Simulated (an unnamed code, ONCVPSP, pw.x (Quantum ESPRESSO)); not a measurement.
Equation-of-state test of one ONCV potential (W)

* Element: W
* Generator: ONCVPSP 4.0.1.1 (patched build)
* Type: optimised norm-conserving Vanderbilt (ONCV)
* Functional: PBEsol
* Relativity: scalar-relativistic
* Frozen core: [Kr] 4d10 4f14
* Valence charge: 14
* Reference configuration: 5s2 5p6 5d4.5 6s1.5
* Partial waves: 5s+6s: rc 1.75 bohr, ncon 5, nbas 8, qcut 5.7 1/bohr, 2 projectors; 5p: rc 1.95 bohr, ncon 4, nbas 7, qcut 8.4 1/bohr, 2 projectors, debl 1 Ha; 5d: rc 2.55 bohr, ncon 5, nbas 10, qcut 6.1 1/bohr, 2 projectors, debl 3.3 Ha
* Local potential: polynomial inside 1.50 bohr (lpopt 5, dvloc0 2 Ha)
* Core correction: Teter function, parameters optimised by the program

In the p channel the program set the typed energies aside and used -1.554, 0.250 Ha.

Atomic tests: cutoffs needed: 26 Ha and 52 Ha (the cutoffs (Ha) at which the residual kinetic energy of the hardest occupied pseudo-wave falls to 1 and 0.1 mHa per electron); ghost test: no bound ghost flagged; no localised positive-energy state flagged; largest excitation error: -7.0 meV (all-electron minus pseudo) for 5s2 5p6 5d4 6s0, out of 4 test configurations.

Crystal test: diamond W in pw.x 7.5, no spin, 8³ k-points, Fermi–Dirac smearing 0.01 Ry, cutoffs 125/500 Ry. The reference is all-electron LAPW (unnamed code) with the same functional, mesh and smearing; V0 and B0 come from Birch–Murnaghan fits to the pressures at five volumes. Errors are pseudo minus all-electron; Δ is the rms difference of the E(V) curves that follow from these fits, minima aligned, over ±6 % about the mean V0. Mesh and smearing are coarse, so the numbers serve the comparison and aren't converged zero-temperature values; the lattice is a test structure that the element need not adopt.

All-electron: a0 = 5.760 Å (V0 = 23.89 Å³/atom), B0 = 129.0 GPa.

Q: How far does the potential miss the all-electron equation of state?

A: mean pressure error (GPa): -1.45; a0 (Å): 5.738; a0 error (%): -0.38; B0 error (%): -0.8; Δ (meV/atom): 7.7. The largest radius (2.55 bohr) exceeds half the bond length (2.36 bohr), so the spheres overlap, which is one possible source of error among others.

```json
{"V (Å³/atom)": "22.719", "P all-electron (GPa)": "7.14", "P pseudo (GPa)": "5.34"}
{"V (Å³/atom)": "23.317", "P all-electron (GPa)": "3.29", "P pseudo (GPa)": "1.70"}
{"V (Å³/atom)": "23.915", "P all-electron (GPa)": "-0.12", "P pseudo (GPa)": "-1.55"}
{"V (Å³/atom)": "24.513", "P all-electron (GPa)": "-3.15", "P pseudo (GPa)": "-4.43"}
{"V (Å³/atom)": "25.111", "P all-electron (GPa)": "-5.84", "P pseudo (GPa)": "-6.99"}
```

Q: At the middle volume, how do free energy and pressure move when the wave cutoff is lowered (ecutrho kept at four times it)?

A:

```json
{"cutoff (Ry)": "56", "shift of F (meV/atom)": "+54.2", "shift of P (GPa)": "-0.56"}
{"cutoff (Ry)": "75", "shift of F (meV/atom)": "+39.9", "shift of P (GPa)": "-0.11"}
{"cutoff (Ry)": "100", "shift of F (meV/atom)": "+11.4", "shift of P (GPa)": "-0.40"}
```

The run at the middle volume (29 k-points, 8 iterations) took about 24 s on one core of a shared host (AMD EPYC 9R45, 192 threads, 1484 GiB, load 43).
